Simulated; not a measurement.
**A substitution in Gd2SO2**

Method: PBE, scalar-relativistic; spin polarisation where moments were expected; PAW, 420 eV, Gaussian smearing of 0.05 eV.

Gd2SO2 was relaxed to zero pressure in the Ce2O2S-type structure.

It takes space group P-3m1 (No. 164, trigonal). Conventional cell: a = 3.866 Å, b = 3.866 Å, c = 6.690 Å, α = 90.00°, β = 90.00°, γ = 120.00°. Gd (site symmetry 3m) has 4 O at 2.31 to 2.33 Å as nearest neighbours. Around O (site symmetry 3m) lie 4 Gd at 2.31 to 2.33 Å. S (site symmetry -3m) has 6 Gd at 2.92 Å and 6 O at 3.34 Å as nearest neighbours. Neighbours are those within 15 % of a site's shortest distance, so a longer bond may be listed from one end only.

Results for Gd2SO2: a (Å) 3.866, c (Å) 6.690, V (Å³/atom) 17.32, shortest unlike bond (Å) 2.31, gap (eV) 2.38, largest moment (μB) 6.79, moments opposed, B0 (GPa) 111, E_f (eV/atom) -3.14.

All S is replaced by Se and the cell relaxed again in the same space group. What comes out?

Gd2SeO2: a (Å) 3.903, c (Å) 6.911, V (Å³/atom) 18.24, shortest unlike bond (Å) 2.32, gap (eV) 1.68, largest moment (μB) 6.79, moments opposed, B0 (GPa) 103, E_f (eV/atom) -3.06.

The volume changes by +5.3 %, or +1.7 % in mean length, and the shortest unlike bond by 0.01 Å. The bulk modulus goes from 110.8 to 102.9 GPa, as V^−1.4: with like bonding the larger cell is the softer. The formation energy moves by 0.08 eV/atom, so Gd2SO2 is the more strongly bound against its own elements.

The magnetic order is the one that the runs kept or chose among a few; it needn't be the lowest. Without a U the 4f levels of Gd lie too near the Fermi level. Spin–orbit coupling is left out, which matters for the heaviest elements here. Gaps are (generalised) Kohn–Sham gaps. E_f is the formation energy from the elements run alike, at 0 K, without zero-point energy or any correction for the binding of gas molecules or dispersion between the molecules, chains or layers of the solid elements; it is good to about 0.01 eV/atom as a calculation, less where an element has an open f shell.

All runs used the PAW datasets of the set soft_2.

Cost: 16 of the runs behind this (inputs of 10 atoms) took 85 s to 3.2 min of wall time each (median 2.3 min), on 4 threads of Arm Neoverse V1. Launch command: `dft run input.yaml --threads 4 --pin off --max-ram 8192MiB --backend cpu --events-out ev --progress --plain --runs-dir out`. The hosts were shared, and the program was a development build.
